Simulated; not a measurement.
The calculation used an electronic-structure code, DFT PBE, scalar-relativistic, plane waves, PAW. Settings: cutoff 420 eV, Γ-centred meshes spaced at most about 0.3 Å⁻¹, and about 0.25 Å⁻¹ or finer for metals (2π included), Gaussian smearing. No spin polarisation in the final relaxations.

These are static total energies at zero pressure. All come from trial cells, and lower structures may exist.

Question: Order these relaxed structures of RbAl₂ by energy, lowest first, with the energy over the lowest of them.
A.

```
Rb Al
1.0
     3.39322    0.00000    0.00000
    -1.69661    2.93862    0.00000
     0.00000    0.00000    8.29300
Rb Al
1 2
Cartesian
  0.0000 0.0000 0.0000
  0.0000 1.9591 5.1698
  1.6966 0.9795 3.1232
```

B.

```
Rb Al
1.0
     0.00000    4.32115    4.32115
     4.32115    0.00000    4.32115
     4.32115    4.32115    0.00000
Rb Al
2 4
Direct
  0.50000 0.50000 0.50000
  0.75000 0.75000 0.75000
  0.12500 0.12500 0.12500
  0.62500 0.12500 0.12500
  0.12500 0.12500 0.62500
  0.12500 0.62500 0.12500
```

C.

```
Rb Al
1.0
     4.53870    0.00000    0.00000
    -2.26935    3.93063    0.00000
     0.00000    0.00000    5.95392
Rb Al
1 2
Direct
  0.00000 0.00000 0.00000
  0.33333 0.66667 0.50000
  0.66667 0.33333 0.50000
```

D.

```
Rb Al
1.0
    -1.86684    1.86684    6.64864
     1.86684   -1.86684    6.64864
     1.86684    1.86684   -6.64864
Rb Al
1 2
Cartesian
  0.0000 0.0000 0.0000
  0.0000 0.0000 3.7222
  0.0000 0.0000 9.5751
```

Answer: C (0 meV/atom), B (44 meV/atom), D (63 meV/atom), A (242 meV/atom). Forms: C AlB2 type, P6/mmm; B cubic Laves (C15) type, Fd-3m; D MoSi2 (C11b) type, I4/mmm; A Rb and Al ordered on fcc sites, P-3m1. Counting all near atoms (those within 1.25 times the shortest distance at each site; a plus sign parts nearer from farther groups): C has Rb 12+6, Al 3; B has Rb 16, Al 6+6; D has Rb 14, Al 4; A has Rb 12, Al 3+6. Even the lowest lies +0.26 eV/atom against the elements.

Cells relaxed within their symmetry can be saddle points. Some candidate types were left out of the draw beforehand, so a known form may be missing.

Timing: 4 of the runs behind this (PBE cell relaxation; inputs of 3 to 6 atoms) took 14 to 65 s of wall time each, on one thread of Intel Xeon 6975P-C (Granite Rapids). Launch command: `dft run input.yaml --threads 1 --pin off --max-ram 2560MiB --backend cpu --events-out ev --progress --plain --runs-dir out`. The hosts were shared, and the program was a development build.
